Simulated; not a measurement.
SrIr2: energy above given cell and pressure against volume ratio

Results calculated with an electronic-structure code, not measured. Plane-wave density functional theory, PAW datasets, Gaussian smearing 0.05 eV: equation of state, the given cell scaled in volume with shape and atoms relaxed at each volume.

The cell before it is scaled or strained (space group Fd-3m, No. 227):
```
cell vectors (Å)
   0.0000     3.8721     3.8721
   3.8721     0.0000     3.8721
   3.8721     3.8721     0.0000
atoms (fractions of the cell vectors)
Sr  0.75000  0.75000  0.75000
Sr  0.50000  0.50000  0.50000
Ir  0.12500  0.12500  0.12500
Ir  0.62500  0.12500  0.12500
Ir  0.12500  0.62500  0.12500
Ir  0.12500  0.12500  0.62500
```

Settings of every row: paw set soft_2; functional PBE; spin treatment none; moment partition spheres; spin axis none; wave cutoff 420 eV; k mesh 6x6x6; symmetry use detected.

Atom hubbard u: 0 on all atoms.

Limits: no spin-orbit coupling, which can matter with elements this heavy.

```
row  volume ratio  V (Å³/atom)  energy above given cell (meV per atom)  pressure (GPa)
  1         0.945       18.288                                   30.12           9.586
  2          0.96       18.578                                   15.45           6.664
  3          0.98       18.965                                    3.71           3.142
  4             1       19.352                                       0           0.008
  5          1.02       19.739                                    3.44          -2.784
  6          1.04       20.126                                   13.24          -5.267
  7          1.07       20.707                                       ?               ?
  8           1.1       21.287                                   74.16         -11.176
```

Question: what energy above given cell and pressure should row 7 give?

Worked fit of energy above given cell. Take u = (V_r/V)^(2/3) − 1 with V_r = 19.352 Å³ an atom, which is twice the finite (Eulerian) strain; such expansions in the strain, on which the Birch-Murnaghan equation of state is built, carry the rest volume and the bulk modulus. The shown rows have u = 0.03842, 0.02759, 0.01356, 0, -0.01311, -0.02581, -0.06156. Least squares give energy above given cell = −0.001 − 0.4 × u + 20087.2 × u² + 8517 × u³ meV per atom; a parabola predicts inner rows, each left out in turn, worse (root mean square 0.27 against 0.0073 meV per atom). The rows lie off it by 0.00, -0.01, 0.00, 0.00, 0.00, 0.00, 0.00. Its lowest point lies at u = 0.0000, or V = 19.35 Å³ an atom, and the curvature there gives the bulk modulus with shape and atoms relaxed, B = (4/9)(1 + u)² E″(u)/V = 148 GPa. The withheld row has u = -0.04411, so the fit gives −0.001 − 0.4 × (-0.04411) + 20087.2 × (-0.04411)² + 8517 × (-0.04411)³ = 38.37 meV per atom.

The calculation gave 38.36 meV per atom. The fit lies 0.01 meV per atom (0.013 % of the column's range) above it, one unit of the last digit.

Worked fit of pressure. Take u = (V_r/V)^(2/3) − 1 with V_r = 19.352 Å³ an atom, which is twice the finite (Eulerian) strain; such expansions in the strain, on which the Birch-Murnaghan equation of state is built, carry the rest volume and the bulk modulus. The shown rows have u = 0.03842, 0.02759, 0.01356, 0, -0.01311, -0.02581, -0.06156. Least squares give pressure = 0.0064 + 221.737 × u + 692.33 × u² + 668.7 × u³ GPa; a parabola predicts inner rows, each left out in turn, worse (root mean square 0.021 against 0.0015 GPa). The rows lie off it by 0.001, -0.001, 0.000, 0.002, -0.001, 0.000, 0.000. The pressure vanishes at u = -0.0000, or V = 19.35 Å³ an atom, and there the bulk modulus with shape and atoms relaxed is B = −V dP/dV = (2/3)(1 + u) dP/du = 148 GPa. The withheld row has u = -0.04411, so the fit gives 0.0064 + 221.737 × (-0.04411) + 692.33 × (-0.04411)² + 668.7 × (-0.04411)³ = -8.485 GPa.

The calculation gave -8.484 GPa. The fit lies 0.001 GPa (0.0048 % of the column's range) below it, one unit of the last digit.

Run times: 8 of the runs behind this (PBE single point; inputs of 6 atoms) took 0.71 to 11 s of wall time each (median 0.9 s), on 4 threads of Intel Xeon 6975P-C (Granite Rapids). Launch command: `dft run input.yaml --threads 4 --pin off --max-ram 7168MiB --backend cpu --events-out ev --progress --plain --runs-dir out`. The hosts were shared, and the program was a development build.
